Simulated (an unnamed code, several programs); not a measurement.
CsCl, h-MgO type, relaxed with PBE in the unnamed code (plane waves, PAW): space group P6_3/mmc (No. 194), hexagonal; a = 5.964 Å, c = 7.025 Å in the conventional setting, 54.11 Å³ an atom. Cs has 5 Cl at 3.44–3.51 Å; Cl has 5 Cs at 3.44–3.51 Å. The cell was then scaled with its shape and fractional coordinates held, which makes it stiffer than a relaxed compression. Values at 0 K without nuclear motion; spin polarisation is off, and the phase may be a hypothetical one.

```tsv
V (Å³/atom)	E (meV/atom)
50.859	6.69
54.105	0.00
55.728	1.34
57.352	5.12
```

Task: Pass a cubic E = c₀ + c₁u + c₂u² + c₃u³, with u = V − 54.511 Å³, through these points.

Result: c₀ = 0.08, c₁ = +0.414, c₂ = 0.536, c₃ = -0.0201 (meV and Å³).

Task: Where is the minimum, and what bulk modulus follows?

Result: dE/du = 0 at u = -0.378, so V₀ = 54.13 Å³. B = V₀ d²E/dV² = 54.13 × (2c₂ + 6c₃u) = 54.13 × 1.117 = 60 meV/Å³, and 1 meV/Å³ is 0.16022 GPa: 10 GPa. A third-order Birch-Murnaghan fit to all five points gives 54.13 Å³ and 10 GPa.

Task: Predict the energy and the pressure at the withheld volume, 52.482 Å³.

Result: With u = -2.029: E ≈ 1.61 meV and P = −dE/dV ≈ +0.32 GPa. The run gives 1.59 meV and, from its stress, +0.32 GPa.

Time and hardware: 5 of the runs behind this (PBE single point; inputs of 4 atoms) took 1.4 to 1.6 s of wall time each (median 1.5 s), on 2 threads of AMD EPYC 9R14 (Zen 4). Launch command: `dft run input.yaml --threads 2 --pin off --max-ram 3686MiB --backend cpu --events-out ev --progress --plain --runs-dir out`. The hosts were shared, and the unnamed code was a development build.
